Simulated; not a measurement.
Free-standing sheet of ZnF2 (a trial structure of the 1H type):

```yaml
crystal:
  lattice:
    - [2.98645, 0.00000, 0.00000]
    - [-1.49323, 2.58634, 0.00000]
    - [0.00000, 0.00000, 32.00000]
  periodic: [true, true, false]
  atoms:
    - { symbol: Zn, position: [0.00000, 0.00000, 0.50000] }
    - { symbol: F, position: [0.33333, 0.66667, 0.53713] }
    - { symbol: F, position: [0.33333, 0.66667, 0.46287] }
```

Computed with an electronic-structure code, DFT PBE+D3(BJ), scalar-relativistic, plane waves, PAW. Cutoff 420 eV; k points 9×9×1 on the computed 3-atom cell (Γ-centred); Gaussian smearing, width 0.02 eV; no spin polarisation. No periodic images along c.

Without a field its gap is 3.74 eV.

Q: An external electric field is applied along +c with the atoms held. How do the gap, the energy and the largest force respond?

A:
| field (V/Å) | gap | ΔE (meV/cell) | largest force (eV/Å) |
| --- | --- | --- | --- |
| -0.20 | 3.74 eV | -2.3 | 0.142 |
| +0.10 | 3.74 eV | -0.6 | 0.071 |
| +0.20 | 3.74 eV | -2.3 | 0.142 |
| +0.35 | 3.73 eV | -7.0 | 0.248 |

Wall time of the runs with 3 atoms in the input: PBE+D3(BJ) single point (4 runs), 9.9 to 11 s each; PBE+D3(BJ) cell relaxation, 14 s. They ran on one thread (processor not recorded). The times give a sense of scale, and aren't a controlled comparison. The program was a development build.
